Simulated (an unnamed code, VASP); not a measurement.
## CdSe in VASP and in the unnamed code

The input INCAR:

```
SYSTEM = CdSe
PREC = Accurate
ENCUT = 520
EDIFF = 1E-6
ISMEAR = -1
SIGMA = 0.1
LREAL = .FALSE.
LASPH = .TRUE.
NELM = 100
ALGO = Fast
ISIF = 2
LWAVE = .FALSE.
LCHARG = .FALSE.
GGA = PE
NBANDS = 16
```

KPOINTS

```
regular mesh
0
G
  10 10 10
  0 0 0
```

The input POSCAR:

```
CdSe
1.0
    0.0000000000      2.7915330000      2.7915330000
    2.7915330000      0.0000000000      2.7915330000
    2.7915330000      2.7915330000      0.0000000000
Se Cd
1 1
Direct
    0.0000000000      0.0000000000      0.0000000000
    0.5000000000      0.5000000000      0.5000000000
```

Input for the unnamed code:

```yaml
crystal:
  lattice:
    - [0.0, 2.791533, 2.791533]
    - [2.791533, 0.0, 2.791533]
    - [2.791533, 2.791533, 0.0]
  atoms:
    - { symbol: Se, position: [0.0, 0.0, 0.0] }
    - { symbol: Cd, position: [0.5, 0.5, 0.5] }
  symmetry: { tolerance: 0.0003 }
kpoints:
  mp_grid: { grid: [10, 10, 10], shift: [0, 0, 0] }
  band_path:
    path:
      - [0.0, 0.0, 0.0]
      - [0.5, 0.0, 0.5]
      - [0.625, 0.25, 0.625]
      - [0.375, 0.375, 0.75]
      - [0.0, 0.0, 0.0]
      - [0.5, 0.5, 0.5]
      - [0.5, 0.25, 0.75]
      - [0.5, 0.0, 0.5]
    npoints: 8
magnetization:
  spin_polarized: false
scf:
  occupations: { method: fermi_dirac }
  lower_state_search: "off"
  max_iter: 200
hamiltonian:
  pseudopotentials: { kind: paw }
  xc: pbe
basis:
  ecutwfc: 420
  fft_grid_basis: typed
output:
  forces: true
  stress: true
  eigenvalues: true
  bader: true
  populations: true
  elf: true
  write_potential: true
  volumetric_format: npy
  dos:
    e_range: [-12, 8]
    de: 0.05
    projected: { site_lists: { Cd: [Cd], Se: [Se] } }
checkpoint:
  read: saved_state
```

Alike in both runs: task single point; functional PBE; k mesh 10 × 10 × 10; no spin polarisation.

|  | VASP | unnamed code |
| --- | --- | --- |
| version | VASP 6.6.1 | unnamed code |
| potentials or method | VASP PAW PBE potentials, release 64 (Se, Cd) | PAW plane waves |
| plane-wave cutoff (eV) | 520 | 420 |
| occupations | fermi-dirac, width 0.1 eV | fermi-dirac |
| valence electrons in the cell | 18 | 36 |

```tsv
	VASP	unnamed code	unnamed code less VASP
pressure (GPa)	6.5	6.0	-0.49
```

The two sets of potentials don't hold the same shells in valence.
